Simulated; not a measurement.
Reading a calculation: CsCl-type EuTe

Method: PBEsol, scalar-relativistic; collinear spin; PAW, 420 eV, 8×8×8 k-mesh, Gaussian smearing of 0.05 eV. The datasets are the program's generated set soft_2.

This is a trial structure; measured cells of the compound in the Crystallography Open Database are in space group Fm-3m (rock salt).

The relaxed structure (symmetry read at 0.01 Å). The structure is cubic, space group Pm-3m (No. 221). Conventional cell: a = 3.896 Å, b = 3.896 Å, c = 3.896 Å, α = 90.00°, β = 90.00°, γ = 90.00°. Eu (site symmetry m-3m) has 8 Te at 3.37 Å as nearest neighbours. Te (site symmetry m-3m) is surrounded by 8 Eu at 3.37 Å. (Shells end 15 % past the nearest neighbour.)

Results at this level of theory:

* Volume: 29.58 Å³/atom
* Band gap: zero (metallic)
* Density of states at the Fermi level: about 0.2 states/(eV·atom)
* Magnetic state: ferromagnetic (the only order tried)
* Site spin moments: Eu 6.87; Te -0.08 μB
* Spin moment of the cell: 6.99 μB
* f electrons (orthogonalised atomic orbitals): Eu 6.89
* Formation energy from the elements (0 K, uncorrected): -1.49 eV/atom
* Bulk modulus (Birch–Murnaghan): 44 GPa
* Pressure derivative B0′: 4.1

Formal charges Eu²⁺, Te²⁻ leave Eu²⁺ with an open 4f⁷ shell. Exchange should fill one spin channel of a half-filled shell and leave an insulator, so a metal points to the functional or the structure. The run still finds no gap: within 0.1 eV of the Fermi level the projected states are 63 % Eu 4f, 21 % Eu 5d, 13 % Te 5p.

Question: What moment should the f shell carry?

Answer: Hund's first rule gives Eu²⁺ with 7 f electrons 7 unpaired spins, a spin moment of 7 μB; the run has 6.87 μB on Eu (atomic spheres) and 6.89 f electrons on orthogonalised orbitals. The moment is close to the ion's, so in this run the shell is localised and nearly fully polarised.

Question: How stiff is it, in energy terms?

Answer: B0·V0 = 44.2 GPa × 29.62 Å³ = 8.17 eV/atom sets the scale: near the minimum ΔE ≈ ½ B0 V0 x², with x = V/V0 − 1, and a pressure of 0.4 GPa squeezes the volume by about 1 %. At the ends of the curve: x = −4.1 % predicts 7.0 meV/atom and the run gives 7.5; x = +3.8 % predicts 6.0 meV/atom and the run gives 5.6. Compression costs more and expansion less than the parabola says, since the crystal stiffens as it shrinks; B0′ measures that.

Without a U or exact exchange the f states pile up at the Fermi level, so the metal found here may be the functional's error. For elements this heavy, spin–orbit coupling would shift levels and gaps; it isn't included here. The run wasn't fully tested for a lower electronic state. Site moments are of spin, integrated over atomic spheres. No antiparallel order was tried.

Timing: 5 of the runs behind this (inputs of 2 atoms) took 4.2 to 7 s of wall time each (median 4.5 s), on 4 threads (processor not recorded). The program was a development build.
